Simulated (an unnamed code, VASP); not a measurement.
# Si13C14 (C_Si): VASP beside the unnamed code, part 2 of 2

Wanted: the spread between two codes on one cell, functional and k mesh. The cell is taken from a series of runs on this material, whose earlier steps may have relaxed, scaled, displaced or heated it; both programs get it as it stands.

VASP 6.6.1 and the unnamed code.

So far. Step 3 (VASP: single point, r2SCAN, pair 1): The run ends at a pressure of -4.05 GPa, with forces up to 0.085 eV/Å.

**5. VASP: single point, r2SCAN, pair 2**

Level of this step: r2SCAN; plane waves and PAW (Si, C) (VASP).

With cell and atoms fixed, the geometry can't cause a difference; cores, projectors, grids and the points listed under the comparison can.

The input, INCAR:

```
SYSTEM = Si13C14
PREC = Accurate
ENCUT = 580
EDIFF = 1E-06
NELM = 120
ISMEAR = 0
SIGMA = 0.01
LREAL = Auto
ALGO = Normal
METAGGA = R2SCAN
LASPH = .TRUE.
NBANDS = 152
LORBIT = 11
LWAVE = .FALSE.
LCHARG = .FALSE.
ISIF = 2
ISYM = 0
GGA_COMPAT = .FALSE.
EFERMI = MIDGAP
LMIXTAU = .TRUE.
KPAR = 4
```

The input, POSCAR:

```
Si13C14
1.0
    0.0000000000      6.5348422423      6.5348422423
    6.5348422423      0.0000000000      6.5348422423
    6.5348422423      6.5348422423      0.0000000000
Si C
26 28
Direct
    0.9998335427      0.9994631520      0.0007775557
    0.9998323101      0.9994601291      0.3340341069
    0.0046945473      0.9967769204      0.6663192097
    0.9998323101      0.3327197033      0.0007745327
    0.9999292494      0.3328166426      0.3341310462
    0.9999320099      0.3328194031      0.6672431433
    0.0046945472      0.6650048061      0.9980913240
    0.9999320099      0.6659287397      0.3341338067
    0.0046770009      0.6650160325      0.6663304361
    0.3332306246      0.9994204533      0.0007348569
    0.3321174129      0.9967769204      0.3388963440
    0.3321225533      0.9967620879      0.6663243501
    0.3321174129      0.3375819404      0.9980913240
    0.3330413465      0.3328194031      0.3341338067
    0.3321286393      0.3375643941      0.6663304361
    0.3321225533      0.6650099465      0.9980764915
    0.3321286393      0.6650160325      0.3388787977
    0.6665305619      0.9994179551      0.0007323587
    0.6665757588      0.9994631520      0.3340353395
    0.6665330601      0.9994204533      0.6674324214
    0.6665757588      0.3327209359      0.0007775557
    0.6665727359      0.3327197033      0.3340341069
    0.6638895272      0.3375819404      0.6663192097
    0.6665330601      0.6661180178      0.0007348569
    0.6638895272      0.6650048061      0.3388963440
    0.6638746947      0.6650099465      0.6663243501
    0.0832209580      0.0827749331      0.0840893367
    0.0829846173      0.0832125047      0.4171864141
    0.0829917715      0.0832070272      0.7507897211
    0.0829846173      0.4158720105      0.0845269083
    0.0832238531      0.4161112463      0.4174256499
    0.0829924056      0.4158797988      0.7507877326
    0.0829917715      0.7494753175      0.0845214308
    0.0829924056      0.7494733290      0.4171942025
    0.1077103126      0.7412885283      0.7426029319
    0.4165457453      0.0827841629      0.0840985665
    0.4165879243      0.0832070272      0.4171935683
    0.4165485381      0.0827927221      0.7507503349
    0.4165879243      0.4158791647      0.0845214308
    0.4165859358      0.4158797988      0.4171942025
    0.4084011351      0.4405977058      0.7426029319
    0.4165485381      0.7494359313      0.0841071257
    0.4084011351      0.7412885283      0.4419121094
    0.3331993959      0.6660867891      0.6674011927
    0.4083807092      0.7412681024      0.7425825060
    0.7498892986      0.0827766918      0.0840910954
    0.7498875399      0.0827749331      0.4174227548
    0.7498967697      0.0827841629      0.7507475421
    0.7498875399      0.4161083512      0.0840893367
    0.7503251115      0.4158720105      0.4171864141
    0.7503196340      0.4158791647      0.7507897211
    0.7498967697      0.7494331385      0.0840985665
    0.7503196340      0.7494753175      0.4171935683
    0.7499053289      0.7494359313      0.7507503349
```

The input, KPOINTS:

```
Points of the shifted mesh
8
Reciprocal
 0.2500000000  0.2500000000  0.2500000000 1
 0.2500000000  0.2500000000  0.7500000000 1
 0.2500000000  0.7500000000  0.2500000000 1
 0.2500000000  0.7500000000  0.7500000000 1
 0.7500000000  0.2500000000  0.2500000000 1
 0.7500000000  0.2500000000  0.7500000000 1
 0.7500000000  0.7500000000  0.2500000000 1
 0.7500000000  0.7500000000  0.7500000000 1
```

PAW data sets: Si and C (PBE family, release 64).

On the command line:

```
mpirun -np 8 vasp_std
```

Numbers of over 12 decimals in the logs are rounded to 6 here.

The log of the run:

```text
[banner, memory and clock lines left out]
running    8 mpi-ranks, on    1 nodes
[...]
[... a notice as in an earlier step ...]

 [... a notice as in an earlier step ...]

 LDA part: xc-table for (None), standard interpolation
 POSCAR, INCAR and KPOINTS ok, starting setup
[...]
entering main loop
       N       E                     dE             d eps       ncg     rms          rms(c)
DAV:   1     0.567421849912E+03    0.56742E+03   -0.10852E+05  2432   0.145E+03
DAV:   2    -0.521715753274E+03   -0.10891E+04   -0.10281E+04  2992   0.246E+02
DAV:   3    -0.596560702815E+03   -0.74845E+02   -0.74078E+02  2992   0.596E+01
DAV:   4    -0.598122302714E+03   -0.15616E+01   -0.15559E+01  3024   0.936E+00
[...]
DAV:  20    -0.518942978724E+03    0.79606E-05   -0.65556E-06  2816   0.623E-03    0.129E-01
DAV:  21    -0.518942965601E+03    0.13122E-04   -0.17700E-05  2928   0.110E-02    0.807E-02
DAV:  22    -0.518942966578E+03   -0.97704E-06   -0.29752E-06  2344   0.480E-03
   1 F= -.51894297E+03 E0= -.51894297E+03  d E =0.000000E+00
```

Parts of OUTCAR (step 5):

```text
  Total      -14.0967778    -14.0905448    -14.0928918     -0.3624623     -0.3491656     -0.3673906
  in kB      -40.4664509    -40.4485584    -40.4552958     -1.0404903     -1.0023208     -1.0546378
  external PRESSURE =     -40.4567683 kB  Pullay stress =       0.0000000 kB

 POSITION                                       TOTAL-FORCE (eV/Angst)
 -----------------------------------------------------------------------------------
      6.53642      6.53884     13.06509        -0.000835      0.002512     -0.002819
      8.71417      8.71661     13.06506        -0.002883     -0.000293      0.000312
     10.86807      4.38497      6.54446         0.002958     -0.003858      0.005068
      2.17933      6.53881      8.70802        -0.002139     -0.001725     -0.001410
      4.35840      8.71787      8.70928        -0.002179     -0.001607      0.000037
      6.53525     10.89473      8.70932         0.003836      0.003698     -0.004290
     10.86807      6.55305      4.37638         0.000676      0.006980     -0.001024
      6.53525      8.71791     10.88614         0.002286     -0.002995      0.002735
      8.70014      4.38493      4.37634        -0.003492     -0.000774     -0.002257
      6.53586      2.18241      8.70866         0.002621     -0.005499     -0.005832
      8.72841      4.38497      8.68411         0.003981     -0.003828      0.003863
     10.86801      6.52469      8.68405         0.003761     -0.006070      0.004061
      8.72841      8.69270      4.37638         0.004658      0.002728     -0.002490
      4.35843      4.35988      4.35129        -0.001611      0.000104      0.001327
[...]
-----------------------------------------------------------------------------------
    total drift:                               -0.011916      0.008948     -0.010543

  FREE ENERGIE OF THE ION-ELECTRON SYSTEM (eV)
  ---------------------------------------------------
  free  energy   TOTEN  =      -518.9429665784 eV

  energy  without entropy=     -518.9429665784  energy(sigma->0) =     -518.94296658

[... 1 part as in an earlier step ...]
```

The run ends at a pressure of -4.05 GPa, with forces up to 0.023 eV/Å.

**6. The unnamed code: single point, r2SCAN, pair 2**

The same cell, functional and mesh now go to the unnamed code.

The cell is taken from a series of runs on this material, whose earlier steps may have relaxed, scaled, displaced or heated it; both programs get it as it stands.

The input, input.yaml:

```yaml
crystal:
  checkpoint: "../q0.relax.run"
  host: checkpoint
basis:
  ecutwfc: 500
  xc_grid: 2
hamiltonian:
  xc: r2scan
kpoints:
  mp_grid: { grid: [2, 2, 2], shift: [0.5, 0.5, 0.5] }
scf:
  occupations: { method: fixed }
  max_iter: 60
output:
  forces: true
  eigenvalues: true
  charged_corrections:
    epsilon: 7.01
    static_epsilon: 10.34
    defect_position: [0.333333, 0.666667, 0.666667]
  eigenstates: { localisation: true }
  populations: true
  band_densities: [{ bands: [v1, v1] }, { bands: [c1, c1] }]
  write_density: true
  write_potential: true
  volumetric_format: npy
checkpoint:
  read: "../q0.relax.run"
  write: "../q0.point.run"
  compress: false
  write_wavefunctions: false
  write_every: 100000
```

On the command line:

```
dft run input.yaml --threads 4 --pin off --max-ram 7536MiB --backend cpu --events-out ev --progress --plain --runs-dir out
```

The log of the run:

```text
Warning: at least one further symmetry operation maps every atom of the structure, as the run holds it, onto an atom to within 2.05e-5 (fractional), and is not used: no operation is sought that the atoms, as the run holds them, miss by more than 2.00e-5, twice crystal.symmetry.tolerance (1.0e-5). The run uses 1 unitary operations. The run imposes no operation that its atoms and lattice do not hold. Figures that only  [...]
[...]
6     Si      2.8957
     7      C      5.0199
[...]
50     Si      2.9265
    51      C      5.0199
    52     Si      2.9267
    53      C      5.0030
  spilling = 0.009916 (of n_electrons = 216.000000)
--- Band densities, each state counted as filled ---
  window                                       electrons  max residual (eV)  cut levels
  bands: [v1, v1]                               2.000000             2.9e-9           1
  bands: [c1, c1]                               2.000000             1.7e-5           0
[key lines of the parts left out:]
SCF converged after 2 iterations
Free energy (F): -23674.509800 eV
Fermi energy:    9.183193 eV
```

Wall time 25 s (4 threads of Arm Neoverse V1, shared host); peak memory 2.4 GiB.

**7. Side by side**

Compared:

```tsv
quantity	unnamed code	VASP	difference
gap on the k mesh (eV)	2.282	2.293	-0.011
```

The largest component of a force difference here is 18 meV/Å. A gap on the mesh is an upper bound, since the band edges may lie between its points. VASP's last cycles still show a density residual of 8e-03, so its state may not be settled.

**8. The unnamed code: single point, r2SCAN, pair 3**

With cell and atoms fixed, the geometry can't cause a difference; cores, projectors, grids and the points listed under the comparison can.

The cell is taken from a series of runs on this material, whose earlier steps may have relaxed, scaled, displaced or heated it; both programs get it as it stands.

input.yaml, the sections that differ from step 6:

```yaml
crystal:
  checkpoint: "../qp1_M1.relax.run"
  host: checkpoint
output:
  forces: true
  eigenvalues: true
  charged_corrections: { defect_position: [0.333333, 0.666667, 0.666667] }
checkpoint:
  read: "../qp1_M1.relax.run"
  write: "../qp1_M1.point_neutral.run"
  compress: false
  write_wavefunctions: false
  write_every: 100000
# basis, hamiltonian, kpoints, scf: as in step 6
```

The log of the run:

```text
[...]
Crystal: 54 atoms, lattice volume = 558.130 Å³
Basis set: ecut = 500 eV, 14163 PW (Γ), exchange–correlation on 144×144×144 points (8 copies of the dense FFT grid, shifted against one another)
Bands: 162, of which v1, the nominal top of the filled ones, is band 108 counted from 1 (107 counted from 0)
Symmetry: 1 space group operations
[...]
k-points: 4 of 8 (time reversal used)
[...]
max |Σ_I F_I| component: 2.10e-3 eV/Å
--- Band table (eV) ---
  k-point 0: bands = [... 104 lower, 8.6506, 8.6692, 9.1968, 9.2190, 12.0464, 12.1001, 12.1030, 12.3593, ... 13 higher]
  k-point 1: bands = [... 104 lower, 8.5013, 8.6097, 8.8005, 9.0608, 11.4648, 12.6046, 12.7080, 13.0861, ... 13 higher]
  k-point 2: bands = [... 104 lower, 8.5037, 8.6223, 8.8026, 9.0753, 11.4660, 12.6061, 12.7086, 13.0876, ... 13 higher]
  k-point 3: bands = [... 104 lower, 8.5043, 8.6243, 8.8028, 9.0774, 11.4662, 12.6063, 12.7087, 13.0878, ... 13 higher]
[key lines of the parts left out:]
SCF converged after 6 iterations
Free energy (F): -23674.495673 eV
Fermi energy:    9.218987 eV
```

Wall time 30 s (4 threads of Arm Neoverse V1, shared host); peak memory 2.4 GiB.

**9. VASP: single point, r2SCAN, pair 3**

The same cell, functional and mesh now go to VASP, with its own data sets.

INCAR is that of step 5.

The input, POSCAR:

```
Si13C14
1.0
    0.0000000000      6.5348422423      6.5348422423
    6.5348422423      0.0000000000      6.5348422423
    6.5348422423      6.5348422423      0.0000000000
Si C
26 28
Direct
    0.0000107073      0.9997394478      0.9999760936
    0.0000527039      0.9996688072      0.3329997333
    0.0048101313      0.9970112759      0.6655634782
    0.0000716639      0.3327471010      0.9998920186
    0.0002475893      0.3329341414      0.3332926585
    0.0002925356      0.3329856547      0.6663580785
    0.0046591457      0.6653174536      0.9973545895
    0.0002443533      0.6660503918      0.3333369978
    0.0051818341      0.6651593581      0.6654250897
    0.3333747897      0.9996172845      0.9998562111
    0.3325937294      0.9968920554      0.3377684999
    0.3323464640      0.9971407581      0.6654456551
    0.3326404252      0.3373329334      0.9973387513
    0.3333700855      0.3329303919      0.3333296897
    0.3324859049      0.3378566356      0.6654251233
    0.3323979356      0.6650939110      0.9975812886
    0.3324868087      0.6651615411      0.3381337669
    0.6668781858      0.9995535993      0.9998351558
    0.6669911472      0.9996606232      0.3330301024
    0.6669422842      0.9996116685      0.6662815394
    0.6670591099      0.3326961073      0.9999647085
    0.6670003570      0.3327249969      0.3329967742
    0.6643130892      0.3375062088      0.6655556627
    0.6669467903      0.6660445535      0.9998551672
    0.6642101041      0.6652631442      0.3377900312
    0.6644416804      0.6650340369      0.6654364560
    0.0834595230      0.0827688483      0.0827447120
    0.0832967689      0.0829736473      0.4158432393
    0.0832140105      0.0831398688      0.7494846858
    0.0833134843      0.4159338743      0.0828511912
    0.0834654813      0.4160841321      0.4159865985
    0.0832520113      0.4158794735      0.7494035792
    0.0832191006      0.7495604278      0.0830088138
    0.0832345970      0.7494644730      0.4158254523
    0.1086742235      0.7410750758      0.7409991226
    0.4167308122      0.0828065432      0.0827888285
    0.4169027815      0.0830394353      0.4158177715
    0.4167505352      0.0828167830      0.7493569742
    0.4169337890      0.4158491771      0.0829940554
    0.4168396494      0.4158601134      0.4158223535
    0.4084614421      0.4412580116      0.7410051617
    0.4167404152      0.7493696564      0.0827950711
    0.4085070069      0.7411271912      0.4409432655
    0.3335984831      0.6663668455      0.6673085315
    0.4082498052      0.7408780741      0.7408518977
    0.7501158081      0.0827513306      0.0827604962
    0.7501176182      0.0827467316      0.4160905666
    0.7501987882      0.0828251592      0.7493251838
    0.7501365156      0.4160920545      0.0827414191
    0.7503605948      0.4159151326      0.4158399833
    0.7505136622      0.4158428797      0.7494782150
    0.7501823383      0.7493568038      0.0827904583
    0.7504273199      0.7495238378      0.4158163215
    0.7501893059      0.7493808685      0.7493573409
```

KPOINTS is that of step 5.

On the command line:

```
mpirun -np 8 vasp_std
```

The log of the run:

```text
[... set-up lines as in an earlier step ...]
 entering main loop
       N       E                     dE             d eps       ncg     rms          rms(c)
DAV:   1     0.567478208628E+03    0.56748E+03   -0.10852E+05  2432   0.145E+03
DAV:   2    -0.521670502790E+03   -0.10891E+04   -0.10280E+04  2992   0.246E+02
DAV:   3    -0.596546458880E+03   -0.74876E+02   -0.74109E+02  2992   0.596E+01
DAV:   4    -0.598108665654E+03   -0.15622E+01   -0.15564E+01  3016   0.936E+00
[...]
DAV:  24    -0.518928249455E+03    0.35521E-05   -0.10542E-05  2864   0.774E-03    0.324E-02
DAV:  25    -0.518928247345E+03    0.21099E-05   -0.18201E-06  2160   0.350E-03    0.110E-02
DAV:  26    -0.518928246794E+03    0.55080E-06   -0.19207E-06  1872   0.350E-03
   1 F= -.51892825E+03 E0= -.51892825E+03  d E =0.000000E+00
```

Hardware: 8 MPI ranks of AMD EPYC 9R45 (Zen 5), shared host.

From OUTCAR (step 9):

```text
  Total      -14.2224106    -14.2130702    -14.2005747     -0.0809973      0.3433559      0.2724765
  in kB      -40.8270947    -40.8002820    -40.7644123     -0.2325123      0.9856434      0.7821758
  external PRESSURE =     -40.7972630 kB  Pullay stress =       0.0000000 kB

 POSITION                                       TOTAL-FORCE (eV/Angst)
 -----------------------------------------------------------------------------------
     13.06783      6.53476      6.53321        -0.130258     -0.059799     -0.028902
      8.70878      2.17645      6.53302        -0.072392     -0.013570     -0.028602
     10.86466      4.38079      6.54674        -0.149331     -0.039721      0.003989
      8.70859      6.53460      2.17492        -0.066514     -0.060251      0.023912
      4.35369      2.17963      2.17729        -0.116891     -0.106984     -0.040184
      6.53055      4.35646      2.17792        -0.085995     -0.076312     -0.047539
     10.86530      6.54800      4.37819        -0.157204     -0.027307      0.014087
      6.53084      2.17990      4.35413        -0.091971     -0.108659     -0.023075
      8.69516      4.38231      4.38057        -0.087748     -0.053220     -0.010790
     13.06624      8.71245      8.71089        -0.097107     -0.049753     -0.018905
      8.72180      4.38071      8.68798        -0.034878     -0.036199     -0.083048
     10.86474      6.52041      8.68799        -0.150522     -0.071021     -0.078306
      8.72187      8.69120      4.37817        -0.033130     -0.147651      0.014593
      4.35390      4.35678      4.35417        -0.115181     -0.086346     -0.025744
[...]
-----------------------------------------------------------------------------------
    total drift:                               -0.016737      0.000472      0.003378

  FREE ENERGIE OF THE ION-ELECTRON SYSTEM (eV)
  ---------------------------------------------------
  free  energy   TOTEN  =      -518.9282467943 eV

  energy  without entropy=     -518.9282467943  energy(sigma->0) =     -518.92824679

[... 1 part as in an earlier step ...]
```

The run ends at a pressure of -4.08 GPa, with forces up to 0.32 eV/Å.

**10. Side by side**

Compared:

```tsv
quantity	unnamed code	VASP	difference
gap on the k mesh (eV)	2.246	2.256	-0.011
```

Forces on 7 of the 54 atoms, those with the largest forces and the largest differences (eV/Å; atoms numbered as in POSCAR):

```tsv
atom	unnamed code x, y, z	VASP x, y, z
Si12	-0.152, -0.063, -0.081	-0.151, -0.071, -0.078
Si16	-0.155, -0.146, -0.025	-0.155, -0.144, -0.033
Si26	-0.069, -0.142, -0.081	-0.076, -0.141, -0.080
C35	0.187, 0.022, -0.041	0.205, 0.004, -0.059
C41	0.033, 0.177, -0.040	0.015, 0.195, -0.058
C44	-0.170, -0.154, -0.047	-0.171, -0.155, -0.047
C45	0.191, 0.181, 0.114	0.210, 0.199, 0.132
```

The forces differ by 5.6 meV/Å r.m.s., which is 6.8 % of the r.m.s. force of 0.081 eV/Å (both taken over all components). A gap on the mesh is an upper bound, since the band edges may lie between its points.

**11. Summary of results**

```json
{
 "difference in gap on the k mesh (single point, r2SCAN, pair 1)": "-0.011 eV",
 "difference in gap on the k mesh (single point, r2SCAN, pair 2)": "-0.011 eV",
 "r.m.s. force difference (single point, r2SCAN, pair 3)": "5.6 meV/Å"
}
```

What this shows: The r.m.s. force difference is 5.6 meV/Å (single point, r2SCAN, pair 3), within the 12 meV/Å picked in this series as the mark of a large difference. How closely two codes agree says nothing of how well the functional describes the real material.

[Lines on the potential files, build, host, timing and source positions are cut from VASP's logs without a mark.]

[Logs are printed without paths, hosts, clocks, repeated set-up lines and the standing remarks that a program may print on its own settings, such as how far it seeks lower states.]

[Hosts, paths, dates, database ids (printed as entryN), source tags and the programs' standing remarks are cut or masked in the printed files.]

[VASP runs that did not converge can be left out without a line of their own.]
